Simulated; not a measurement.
Recipe of this trial structure of Au2S: ordered vacancies on the anion sites of rock salt (P4/mmm, No. 123) (occupants of the shared sites, in ratio, S: 1, vacant: 1). Lengths were set from tabulated atomic sizes, so they are only a guess.

```
S Au
1.0
     3.46199    0.00000    0.00000
     0.00000    3.46199    0.00000
     0.00000    0.00000    4.89600
S Au
1 2
Cartesian
  0.0000 0.0000 2.4480
  0.0000 0.0000 0.0000
  1.7310 1.7310 2.4480
```

Theory: DFT PBE, scalar-relativistic, plane waves, PAW. Cutoff 420 eV, Gaussian smearing, Γ-centred meshes. Cell and atoms relax first on a coarse mesh and then on a finer one. In between, the cell is made exact in the group found at 0.06 Å. In metals the finer mesh still leaves noise of several meV/atom or more. The steps can't lower the symmetry of their start. No spin polarisation in the relaxation; trial moments died out in a coarse test.

A guess keeps its type if space group and coordination stay and the shape of the cell changes little (axis ratios within about 15 %, angles within 6°); the volume may change.

Task: Does this structure survive the relaxation?

Result: It keeps its type. The symmetry stays P4/mmm (No. 123). The volume per atom grows by 9.4 %, from 19.6 to 21.4 Å³. The shortest distance goes from 2.45 Å (Au–S) to 2.42 Å (Au–S). The ratio c/a of the conventional cell changes by a factor of 0.94. Counting neighbours within 15 % of an atom's shortest distance, the start has Au 2/4, S 6 and the end Au 2/4, S 6.

Formation energies are uncorrected and refer to the elements' standard structures at the same level.

Task: At what energy does it end?

Result: +0.32 eV/atom. It can't be a ground state, since the elements alone are lower.

The last run used a 12×12×10 mesh (in the run's order of axes) for its 3-atom cell and Gaussian smearing of 0.10 eV. These runs have no spin–orbit coupling, which can matter for Au. The reference form of S is held partly by dispersion forces, which this level lacks. Symmetry constrained the relaxation, so the result can be a saddle point.

In counts of neighbours, a slash parts the counts of unlike sites.

Wall-clock times with 3 atoms in the input, where recorded: PBE single point (3 runs), 3 to 10 s each; PBE cell relaxation (2 runs), 14 to 72 s each. They ran on one thread of Arm Neoverse V1. Launch command: `dft run input.yaml --threads 1 --pin off --max-ram 2048MiB --backend cpu --events-out ev --progress --plain --runs-dir out`. The times give a sense of scale, and aren't a controlled comparison. The hosts were shared, and the program was a development build.
